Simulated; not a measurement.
An input:

```yaml
crystal:
  lattice:
    - [4.949481892, 0.0, 0.0]
    - [-2.474740946, 4.2863770541, 0.0]
    - [0.0, 0.0, 2.7768006876]
  atoms:
    - { symbol: Ta, position: [1.0, 1.0, 0.0] }
    - { symbol: Ta, position: [0.3333333333, 0.6666666667, 0.5] }
    - { symbol: Ta, position: [0.6666666667, 0.3333333333, 0.5] }
hamiltonian:
  xc: lda
  pseudopotentials:
    kind: paw
    paw:
      Ta: "pseudopotentials/Ta.paw"
basis:
  ecutwfc: 420
  fft_grid_basis: typed
kpoints:
  mp_grid: { grid: [9, 9, 13], shift: [0, 0, 0] }
magnetization:
  spin_polarized: false
scf:
  occupations: { method: fermi_dirac, width: 0.1 }
  lower_state_search: "off"
output:
  stress: true
  write_density: true
  write_potential: true
  elf: true
  volumetric_format: npy
```

Output

```
Warning: the record states the generating functional pbe (its physics header spells it `PBE`), which answers neither for hamiltonian.xc's functional nor for the lda family's — results may be inconsistent (PPs are generated against a specific XC)
Engine: dft, aarch64-unknown-linux-gnu
Pseudopotentials: kind: paw
Pseudopotential: Ta, paw, valence charge 13, recommended cutoff 420 eV (normal) 
Functional definition: SPW92
  exchange = slater_x
  correlation = pw_c
Crystal: 3 atoms, lattice volume = 58.911 Å³
Basis set: ecut = 420 eV, 1155 PW (Γ)
Bands: 24, of which v1, the nominal top of the filled ones, is band 20 counted from 1 (19 counted from 0)
Symmetry: 24 space group operations
Space group: P6/mmm (ITA 191), of the structure as read, at distance tolerance 3.9e-5 Å
k-points: 84 of 1053
Non-local potential: Ta, projectors of the file, l = 0: 3, l = 1: 2, l = 2: 2, l = 3: 1
PAW form: soft (Blöchl's): semilocal exchange-correlation on the pseudo side does not see the compensation charge
PAW frozen core: Ta, regenerated for the run's functional, and the local potential with it (the file was generated under x = pbe(κ = 0.804, μ = 0.2195149727645171), c = pbe(β = 0.06672455060314922))
PAW one-centre angular grid: Ta, 590 points (default); XC on 64 Gauss nodes
Initial density: superposition of atomic densities (neutral atoms: chi_scale 0, normalization atom), corrected by the library's trained network
Initial wavefunctions: pseudopotential atomic-orbital guess
Functional: x = slater, c = lda
SCF iter   1: F=—  HF=-29046.780002 eV  |F-HF|=—  |Δ(HF+E_count)|=         —  Δρ=9.84e-3  dr2=9.05e-2  ethr=1.77e-3  ⟨swp⟩=4.6  Hψ=8375  notcnv=0
SCF iter   2: F=—  HF=-29046.767342 eV  |F-HF|=—  |Δ(HF+E_count)|=   1.27e-2  Δρ=4.83e-3  dr2=1.02e-2  ethr=2.32e-4  ⟨swp⟩=1.0  Hψ=2688  notcnv=0
SCF iter   3: F=—  HF=-29046.765073 eV  |F-HF|=—  |Δ(HF+E_count)|=   2.27e-3  Δρ=2.19e-3  dr2=2.78e-3  ethr=2.63e-5  ⟨swp⟩=1.4  Hψ=2108  notcnv=0
SCF iter   4: F=—  HF=-29046.764383 eV  |F-HF|=—  |Δ(HF+E_count)|=   6.89e-4  Δρ=2.79e-4  dr2=4.68e-5  ethr=7.13e-6  ⟨swp⟩=2.0  Hψ=2575  notcnv=0
SCF iter   5: F=—  HF=-29046.764370 eV  |F-HF|=—  |Δ(HF+E_count)|=   1.37e-5  Δρ=6.16e-5  dr2=5.72e-6  ethr=1.20e-7  ⟨swp⟩=2.0  Hψ=2665  notcnv=0
SCF iter   6: F=-29046.764369 eV  HF=-29046.764369 eV  |F-HF|=1.86e-8  |Δ(HF+E_count)|=   7.70e-7  Δρ=8.70e-6  dr2=4.39e-8  ethr=2.56e-10  ⟨swp⟩=7.7  Hψ=13828  notcnv=0
SCF 1 converged in 6 iterations: F = -29046.764369 eV  dr2 = 4.39e-8
SCF converged after 6 iterations
Free energy (F): -29046.764369 eV
Harris-Foulkes:  -29046.764369 eV  (|F-HF|=1.86e-8)
Internal energy: -29046.653876 eV  (E = F + TS)
E sigma→0 (E₀):  -29046.709123 eV
Entropy (-TS):   -0.110493 eV (-36.831 meV/atom)
Fermi energy:    16.820569 eV
--- Per-component energies (eV) ---
  E_band       = -394.299977
  E_kinetic    = 1090.739713
  E_local      = -1827.379148  (includes V_loc(G=0)·N_el)
  E_nonlocal   = 59.891645
  E_hartree    = 621.193821
  E_xc         = -646.940086
  E_vxc        = -607.670770  (∫ρ·V_xc dr)
  E_paw        = -24445.288411  (= ΣΔE_a)
  E_vpaw       = -352.272170  (= ΣTr[D̂ρ^β])
  E_aug_tail   = 0.000416  (compensation charges beyond the density's cutoff)
  E_ewald      = -3899.648534
  E_core_change = 0.776708  (= ΣΔE_core)
  E_smearing   = -0.110493  (= −TS)
  E_closure    = -0.000000  (closes the sum)
  Σ components = -29046.764369   (vs F -29046.764369, Δ=0.00e0)
--- Stress (GPa, compression-positive) ---
      -18.128529      -0.000000       0.000000
       -0.000000     -18.128529      -0.000000
        0.000000      -0.000000     -20.421615
  P = ⅓ Tr σ = -18.8929 GPa (-188.929 kbar)
--- Band table (eV; the first three rows and the last of 84) ---
  k-point 0: bands = ["-50.7686", "-50.7109", "-50.6516", "-17.5049", "-17.5049", "-17.3717", "-17.3717", "-16.8473", "-16.8473", "-16.7436", "-16.5973", "-16.5869", "9.0275", "13.4321", "14.7760", "15.4563", "15.4563", "15.4845", "15.4845", "16.1670", "17.7436", "17.7436", "19.8663", "19.8663"]
  k-point 1: bands = ["-50.7638", "-50.7075", "-50.6476", "-17.4974", "-17.4974", "-17.3603", "-17.3603", "-16.8463", "-16.8463", "-16.8047", "-16.6625", "-16.6471", "9.2074", "13.6895", "15.1034", "15.3583", "15.3583", "15.4230", "15.4230", "16.4022", "17.7367", "17.7367", "19.6835", "19.6835"]
  k-point 2: bands = ["-50.7505", "-50.6981", "-50.6364", "-17.4768", "-17.4768", "-17.3280", "-17.3280", "-16.9710", "-16.8443", "-16.8443", "-16.8402", "-16.8116", "9.7182", "14.3908", "15.0611", "15.0611", "15.2392", "15.2392", "16.0615", "17.1095", "17.7340", "17.7340", "19.1174", "19.1174"]
  k-point 83: bands = ["-50.6804", "-50.6196", "-50.6196", "-17.7534", "-17.6737", "-17.6737", "-17.3307", "-17.1391", "-17.1391", "-17.0930", "-17.0930", "-16.7920", "12.7309", "14.1141", "14.1141", "14.9531", "14.9531", "15.4915", "16.7207", "16.7207", "17.7775", "17.7775", "18.3923", "19.9291"]
```

Time and hardware: the run behind this (3 atoms in its input) took 3.8 s of wall time on 2 threads of Arm Neoverse V1. The host was shared with other jobs. The program was a development build.
